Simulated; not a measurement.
# Electron–phonon coupling and T_c of LaHg2 — the program, plane waves and PAW

Space group P6/mmm (No. 191), 3 atoms in the cell of the first input below: a = 5.095 Å, b = 5.095 Å, c = 3.592 Å, α = 90.00°, β = 90.00°, γ = 120.00°.

The cell was built from a prototype of a structure type listed for this compound, relaxed without spin–orbit coupling to zero pressure (pressure 0.0 GPa with this functional, without spin–orbit coupling). Functional: PBE.

Input:

```yaml
crystal:
  lattice:
    - [5.0948572509, 0.0, 0.0]
    - [-2.5474286255, 4.4122758079, 0.0]
    - [0.0, 0.0, 3.5920433492]
  atoms:
    - { symbol: La, position: [0.0, 0.0, 0.0] }
    - { symbol: Hg, position: [0.3333333333, 0.6666666667, 0.5] }
    - { symbol: Hg, position: [0.6666666667, 0.3333333333, 0.5] }
basis:
  ecutwfc: 420
  ecutrho_ratio: 4
kpoints:
  mp_grid: { grid: [8, 8, 10] }
hamiltonian:
  xc: pbe
scf:
  occupations: { method: methfessel_paxton, width: 0.2 }
output: {}
phonons:
  supercell: [2, 2, 2]
  qpath:
    path:
      - [[0.0, 0.0, 0.0], [0.5, 0.0, 0.0], [0.33333333, 0.33333333, 0.0], [0.0, 0.0, 0.0], [0.0, 0.0, 0.5], [0.5, 0.0, 0.5], [0.33333333, 0.33333333, 0.5], [0.0, 0.0, 0.5]]
      - [[0.5, 0.0, 0.5], [0.5, 0.0, 0.0]]
      - [[0.33333333, 0.33333333, 0.5], [0.33333333, 0.33333333, 0.0]]
    npoints: 6
  electrical_resistivity: { mesh: [16, 16, 20], temperatures: [50, 100, 200, 300, 500] }
  superconductivity: { mesh: [16, 16, 20], eliashberg_equations: false }
```

```bash
dft run input.yaml --threads 8 --pin off --max-ram 15360MiB --backend cpu --events-out ev --progress --plain --runs-dir out
```

Time: 4.6 min on 8 threads of Arm Neoverse V1 (shared host), peak memory 8.8 GiB.

On the finest mesh λ = 0.7693, ω_log = 6.214 meV, N(E_F) = 1.176 states per eV, spin and cell. λ by mesh: 16×16×20 0.769, 8×8×10 0.741, 4×4×5 0.570. ω_log by mesh: 6.21, 6.25, 5.86 meV.

Q: What T_c does McMillan's formula in the Allen–Dynes form give for μ* = 0.10?

A: T_c = (ω_log/1.2) exp[−1.04(1+λ)/(λ − μ*(1+0.62λ))] = (72.11 K/1.2) × exp(−1.8401/0.6216) = 3.11 K. λ still moved by 4 % between the two finest meshes, so T_c isn't settled to the digits shown. By mesh, finest first, the same formula gives 3.11, 2.88, 1.32 K.

```
  μ*  McMillan (K)  Allen–Dynes with strong-coupling factors (K)
0.08          3.56                                          3.73
0.10          3.11                                          3.25
0.12          2.69                                          2.79
0.13          2.48                                          2.58
0.14          2.28                                          2.37
0.16          1.90                                          1.97
0.20          1.24                                          1.27
```

Caveats: no spin-orbit coupling, which matters for these elements; small supercell, couplings not converged in it; with so small a supercell and a typed μ*, T_c can miss a measured one by a factor of two or more; λ is not converged in the mesh, and T_c depends on it steeply.

The numbers describe a phonon-mediated superconductor of intermediate coupling, with λ = 0.7693 and a transition of a few kelvin at customary μ*. The low ω_log of 6.214 meV reflects heavy atoms and probably soft metallic bonding, and the two act differently. Large masses lower the frequencies and so the prefactor of T_c, but largely cancel out of λ, which depends on the electronic matrix elements and density of states set against the force constants. Soft bonds can therefore strengthen the pairing even as they lower its energy scale.

The strong-coupling factors raise T_c only from 3.11 to 3.25 K at μ* = 0.10, as expected this far from the strong-coupling limit. Coulomb repulsion matters more: at μ* = 0.20 the McMillan value drops to 1.24 K, because μ* offsets a sizeable part of a moderate λ in the exponent. Superconductivity nevertheless survives across the whole tabulated range. Whether La or Hg vibrations carry most of the coupling can't be told from these integrated quantities.
